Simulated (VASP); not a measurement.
MgCd2Te3:

```xyz
6
Lattice="4.2811 0.0000 0.0000 -2.1405 3.7075 0.0000 0.0000 0.0000 10.5113" Properties=species:S:1:pos:R:3 pbc="T T T"
Mg    0.0000    0.0000    0.0000
Cd    0.0000    2.4717    7.0441
Cd    2.1405    1.2358    3.4673
Te    0.0000    0.0000    5.2557
Te    0.0000    2.4717    1.6412
Te    2.1405    1.2358    8.8702
```

The cell was built by a generator and needn't be a form met in nature.

* Program: VASP 6.6.1
* Task: relaxation of cell and atoms
* Functional: PBE
* Potentials or basis: VASP PAW PBE potentials, release 64 (Mg, Cd, Te)
* Cutoff: 520 eV
* k mesh: 4 × 4 × 2
* Occupations: gaussian, width 0.15 eV
* Spin: no spin polarisation

At the start: pressure 0.9 GPa; volume 27.81 Å³/atom.

Question: How do energy, volume and symmetry change on relaxing?

Answer: Over 7 steps the energy falls by 2.3 meV/atom and the volume is 28.29 Å³/atom (+1.7 %); space group P-3m1 (No. 164, to 0.05 Å).

The path:
```tsv
step	energy change (eV)	largest force (eV/Å)	pressure (GPa)	volume (Å³)
1	0.0000	0.1724	0.86	166.84
2	-0.0105	0.1264	-0.10	170.49
3	-0.0104	0.1230	-0.19	170.64
4	-0.0105	0.1239	-0.30	170.56
5	-0.0124	0.0912	0.31	169.25
6	-0.0123	0.1008	0.14	169.52
7	-0.0136	0.0647	0.07	169.72
```

Final structure:
```
CELL_PARAMETERS angstrom
4.31624 0.00000 0.00000
-2.15812 3.73798 0.00000
0.00000 0.00000 10.51916
ATOMIC_POSITIONS crystal
Mg 0.00000 0.00000 0.00000
Cd 0.33333 0.66667 0.67027
Cd 0.66667 0.33333 0.32973
Te 0.00000 0.00000 0.50000
Te 0.33333 0.66667 0.15801
Te 0.66667 0.33333 0.84199
```

Caveat: the k mesh is coarse (spacing up to 0.42 Å⁻¹), so the values aren't converged.

The PBE cell relaxation behind this (6 atoms in its input) took 45 s of wall time on one MPI rank of Intel Xeon 6975P-C (Granite Rapids). The command was `mpirun -np 1 vasp_std > vasp.out`. The host was shared, so the time is rough.
